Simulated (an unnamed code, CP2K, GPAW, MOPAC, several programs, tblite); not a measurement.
What each method gives for ZnHgO2 (ordering on zincblende)

An ordered 4-atom cell of ZnHgO2 on the zincblende lattice (P-4m2), relaxed with r2SCAN in the unnamed code, was computed with several methods. The symmetry is P-4m2 (No. 115, tetragonal); conventional cell a = 3.326 Å, c = 5.193 Å, 14.37 Å³ an atom. Zn has 4 O at 1.97 Å; O has 2 Zn at 1.97 Å and 2 Hg at 2.27 Å; Hg has 4 O at 2.27 Å. These are computed values for a spin-unpolarised cell that may be hypothetical; none is a measurement.

```
CELL_PARAMETERS angstrom
3.32639 0.00000 0.00000
0.00000 3.32639 0.00000
0.00000 0.00000 5.19307
ATOMIC_POSITIONS crystal
Zn 0.00000 0.00000 0.00000
O 0.00000 0.50000 0.20343
Hg 0.50000 0.50000 0.50000
O 0.50000 0.00000 0.79657
```

Gaps and times are for a single point on this cell; volume and bulk modulus come from each method's own relaxation or energy curve at fixed shape, which is too stiff where a cell has free coordinates or axes. Times are rough, from shared hosts (Arm Neoverse V1), and each method has its own mesh and cell size. A double dagger marks a value from a curve with shape and coordinates held. A star marks a curve whose lowest point is an end point. PM6 (MOPAC), PM7 (MOPAC), GFN1-xTB (tblite), GFN2-xTB (tblite) treat a cluster of cells at its zone centre, which samples few k points: where these miss a band edge, the gap comes out too large for that reason alone. Gaps from k meshes are read at a limited set of points (mesh, symmetry points, PBE's band edges), so each method's own least gap may be somewhat smaller. xTB and the PM methods were fitted mostly to molecules, and can miss a solid's gap by electronvolts. Minimal bases can be far off for gaps. d marks a direct gap, i an indirect one (no mark: not told apart), a dash a value that wasn't computed or didn't pass its checks.

```tsv
method	kind	gap (eV)	own volume (Å³/atom)	bulk modulus (GPa)	atoms computed	processor time
light PBE (260 eV and a coarse mesh)	light plane-wave	overlap 0.04	–	–	4	2 s
PM6 (MOPAC)	semi-empirical	2.55	–	–	72	
GFN1-xTB (tblite)	tight binding	0	14.45‡	59‡	72	
GFN2-xTB (tblite)	tight binding	0	12.80*‡	46*‡	72	
PM7 (MOPAC)	semi-empirical	3.20	13.45‡	212‡	72	
PBE/SZV (CP2K)	small basis	overlap 0.05	15.79*‡	96*‡	4	
PBE	semilocal	overlap 0.04	15.02	103‡	4	12 s
PBE/DZVP (CP2K)	small basis	overlap 0.04	15.21‡	99‡	4	
r2SCAN	semilocal	overlap 0.04	14.37	122‡	4	31 s
PBE/single zeta (GPAW)	small basis	overlap 0.05	–	–	4	
```

Volumes against r2SCAN's: PBE +4.6 %.

With PBE and r2SCAN the bands overlap or touch, or nearly. Semilocal functionals can close a real gap, so this doesn't show a metal; small gaps of other methods may in turn close between the points read or with spin-orbit coupling, and the solid may be a semimetal.

Spin-orbit coupling is left out; in compounds of Pb, Bi, Tl or Hg it can lower a gap by up to about 1 eV, split its edges or invert the bands.
